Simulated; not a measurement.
## Computed properties of Ba2CdS3 (ordering on rocksalt)

All numbers come from an electronic-structure code. The cell comes from a prototype generator: it can be a known phase or a hypothetical one. No magnetic order is allowed.

Structure: an ordered 6-atom cell of Ba2CdS3 on the rocksalt lattice (I4/mmm), at its r2SCAN minimum. The symmetry is I4/mmm (No. 139, tetragonal); a = 4.433 Å, c = 17.909 Å in the conventional setting, 29.33 Å³ an atom. Around Ba lie 6 S at 2.89–3.36 Å; around S lie 1 Cd at 2.70 Å and 5 Ba at 3.14–3.36 Å; around S lie 2 Ba at 2.89 Å and 4 Cd at 3.13 Å; around Cd lie 6 S at 2.70–3.13 Å.

```
Ba S Cd
1.0
    -2.21651    2.21651    8.95442
     2.21651   -2.21651    8.95442
     2.21651    2.21651   -8.95442
Ba S Cd
2 3 1
Cartesian
  0.0000 0.0000 15.0144
  0.0000 0.0000 2.8944
  0.0000 0.0000 11.6578
  0.0000 0.0000 0.0000
  0.0000 0.0000 6.2510
  0.0000 0.0000 8.9544
```

Relaxed lattice by functional, symmetry kept:

| functional | k mesh | a (Å) | c (Å) | volume (Å³/atom) |
| --- | --- | --- | --- | --- |
| PBE | 8×8×8 | 4.447 | 17.990 | 29.65 |
| r2SCAN | 8×8×8 | 4.433 | 17.909 | 29.33 |

Band edges at fixed r2SCAN geometry:
```csv
level,k mesh,gap (eV),kind,edges,least direct gap (eV)
PBE,8×8×8,1.51,indirect,"(0, 3/8, -1/4) → Γ",1.68
PBE+SOC,8×8×8,1.51,indirect,"(0, 3/8, -1/4) → Γ",1.65
r2SCAN,8×8×8,1.95,indirect,"(0, 3/8, -1/4) → Γ",2.11
HSE06,6×6×6,2.37,indirect,N → Γ,2.61
PBE0,6×6×6,3.02,indirect,N → Γ,3.26
"G0W0@PBE (525 empty bands, 120 eV, 4×4×4)",4×4×4,2.25,–,N → Γ (mesh),–
```
PBE: smearing of 0.02 eV; the others have fixed occupations.
Wave cutoffs: 420 eV, 500 eV (r2SCAN).
Points off the special ones are mesh points or PBE's searched band edges, reused at the other levels.
The G0W0 gap is PBE's gap over the path plus the quasiparticle shift read on the mesh. G0W0 values are finite-basis, finite-mesh values.

The HSE06 gap is indirect, 2.37 eV (N to Γ), below the direct gap of 2.61 eV at Γ. Spin-orbit coupling changes the PBE gap by 0.00 eV, to 1.51 eV.

r2SCAN covers 51 % of the step from PBE to HSE06. Spin-orbit coupling moves the least or the direct gap by up to 0.03 eV, so it can be left out where a tenth of an eV counts. Among these functionals the gap stays indirect.

Only the levels marked +SOC include spin-orbit coupling.

With a shallow d shell on the cation, G0W0 converges slowly in bands and cutoff, so these values are in doubt.
